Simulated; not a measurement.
A relaxed cell of Ti2As2S is given with its symmetry left out. The cell was found from a proposed guess, not taken from experiment.

Theory: DFT PBE, scalar-relativistic, plane waves, PAW. Cutoff 420 eV, Γ-centred mesh, Gaussian smearing, no spin polarisation.

```
Ti As S
1.0
     1.71885    0.99238    8.40425
    -1.71885    0.99238    8.40425
     0.00000   -1.98476    8.40425
Ti As S
2 2 1
Cartesian
  0.0000 0.0000 9.8022
  0.0000 0.0000 15.4105
  0.0000 0.0000 5.2964
  0.0000 0.0000 19.9164
  0.0000 0.0000 0.0000
```

Energies over the elements count from the elements' standard structures at the same level, with no fitted energy shifts.

**Question.** Find its symmetry and describe it.

**Answer.** R-3m (No. 166). Conventional cell: a = 3.438 Å, c = 25.213 Å. Ti is surrounded by 3 S at 2.43 Å and 3 As at 2.62 Å; As has 3 Ti at 2.62 Å and 3 As at 2.95 Å; around S lie 6 Ti at 2.43 Å.

**Question.** What is its formation energy per atom?

**Answer.** −0.77 eV/atom. A negative formation energy is needed for stability but isn't enough: competing phases decide.

**Question.** Is it a metal?

**Answer.** Yes, bands cross the Fermi level on the 12×12×12 mesh.

The last run used a 12×12×12 mesh for its 5-atom cell and Gaussian smearing of 0.10 eV. The reference forms of As and S are held partly by dispersion forces, which this level lacks. Symmetry constrained the relaxation, so the result can be a saddle point.

Of two of the runs behind this (PBE cell relaxation; inputs of 5 atoms), the shorter needed 2.3 min of wall time and the longer 8.7 min, on one thread of Intel Xeon at 2.5 GHz (Skylake/Cascade Lake). Launch command: `dft run input.yaml --threads 1 --pin off --max-ram 2560MiB --backend cpu --events-out ev --progress --plain --runs-dir out`. The hosts were shared, and the program was a development build.
